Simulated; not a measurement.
## Vacancy on the Th site of ThTe (CsCl-type structure)

The computed numbers are results of PBE, scalar-relativistic (no spin polarisation) in a plane-wave PAW code at 420 eV, 2×2×2 k-mesh, Gaussian smearing of 0.05 eV. The datasets are the program's generated set soft_2.

The start was a prototype's sites filled with these elements; the Crystallography Open Database holds the compound in this structure.

One Th atom is removed from a 3×2×2 supercell (24 sites) at the volume of the relaxed crystal; the cell stays neutral and its atoms are relaxed. The perfect supercell:

```yaml
crystal:
  lattice:
    - [11.54255, 0.00000, 0.00000]
    - [0.00000, 7.69503, 0.00000]
    - [0.00000, 0.00000, 7.69503]
  atoms:
    - { symbol: Th, position: [0.00000, 0.00000, 0.00000] }
    - { symbol: Te, position: [0.16667, 0.25000, 0.25000] }
    - { symbol: Th, position: [0.00000, 0.00000, 0.50000] }
    - { symbol: Te, position: [0.16667, 0.25000, 0.75000] }
    - { symbol: Th, position: [0.00000, 0.50000, 0.00000] }
    - { symbol: Te, position: [0.16667, 0.75000, 0.25000] }
    - { symbol: Th, position: [0.00000, 0.50000, 0.50000] }
    - { symbol: Te, position: [0.16667, 0.75000, 0.75000] }
    - { symbol: Th, position: [0.33333, 0.00000, 0.00000] }
    - { symbol: Te, position: [0.50000, 0.25000, 0.25000] }
    - { symbol: Th, position: [0.33333, 0.00000, 0.50000] }
    - { symbol: Te, position: [0.50000, 0.25000, 0.75000] }
    - { symbol: Th, position: [0.33333, 0.50000, 0.00000] }
    - { symbol: Te, position: [0.50000, 0.75000, 0.25000] }
    - { symbol: Th, position: [0.33333, 0.50000, 0.50000] }
    - { symbol: Te, position: [0.50000, 0.75000, 0.75000] }
    - { symbol: Th, position: [0.66667, 0.00000, 0.00000] }
    - { symbol: Te, position: [0.83333, 0.25000, 0.25000] }
    - { symbol: Th, position: [0.66667, 0.00000, 0.50000] }
    - { symbol: Te, position: [0.83333, 0.25000, 0.75000] }
    - { symbol: Th, position: [0.66667, 0.50000, 0.00000] }
    - { symbol: Te, position: [0.83333, 0.75000, 0.25000] }
    - { symbol: Th, position: [0.66667, 0.50000, 0.50000] }
    - { symbol: Te, position: [0.83333, 0.75000, 0.75000] }
```

Question: What does it cost to form the vacancy, with the atom put into elemental Th in its standard state?

Answer: 0.48 eV. So small a cell and so coarse a mesh can leave errors of tenths of an eV, and no corrections are included. The vacancy's nearest images are 7.7 Å away.

The relaxed cell with the vacancy (pressure 0.4 GPa against 1.1 GPa without it; gap zero (metallic) against zero (metallic)):

```
CELL_PARAMETERS angstrom
11.54255 0.00000 0.00000
0.00000 7.69503 0.00000
0.00000 0.00000 7.69503
ATOMIC_POSITIONS crystal
Th 0.00000 0.00000 0.00000
Te 0.16885 0.25344 0.24656
Te 0.16885 0.25344 0.75344
Th 0.00000 0.50000 0.00000
Te 0.16885 0.74656 0.24656
Th 0.00000 0.50000 0.50000
Te 0.16885 0.74656 0.75344
Th 0.33121 0.00000 0.00000
Te 0.50000 0.24748 0.25252
Th 0.32941 0.00000 0.50000
Te 0.50000 0.24748 0.74748
Th 0.33258 0.50000 0.00000
Te 0.50000 0.75252 0.25252
Th 0.33121 0.50000 0.50000
Te 0.50000 0.75252 0.74748
Th 0.66879 0.00000 0.00000
Te 0.83115 0.25344 0.24656
Th 0.67059 0.00000 0.50000
Te 0.83115 0.25344 0.75344
Th 0.66742 0.50000 0.00000
Te 0.83115 0.74656 0.24656
Th 0.66879 0.50000 0.50000
Te 0.83115 0.74656 0.75344
```

A hop into the vacancy was tried too, but its band gave no sound barrier (unconverged, held by symmetry or too near the vacancy's images), so it is left out.

These numbers lack spin–orbit coupling. The k-mesh is coarse, so small energy differences aren't converged.

Time and hardware: 3 timed runs behind this (inputs of 23 to 24 atoms) needed 6.1 s to 7.7 min of wall time each, on 8 threads of Arm Neoverse V2. Among them: PBE single point (24 atoms), 6.1 s; PBE relaxation (23 atoms), 33 s. Launch command: `dft run input.yaml --threads 8 --pin off --max-ram 12288MiB --backend cpu --events-out ev --progress --plain --runs-dir out`. The times give a sense of scale, and aren't a controlled comparison. The hosts were shared, and the program was a development build.
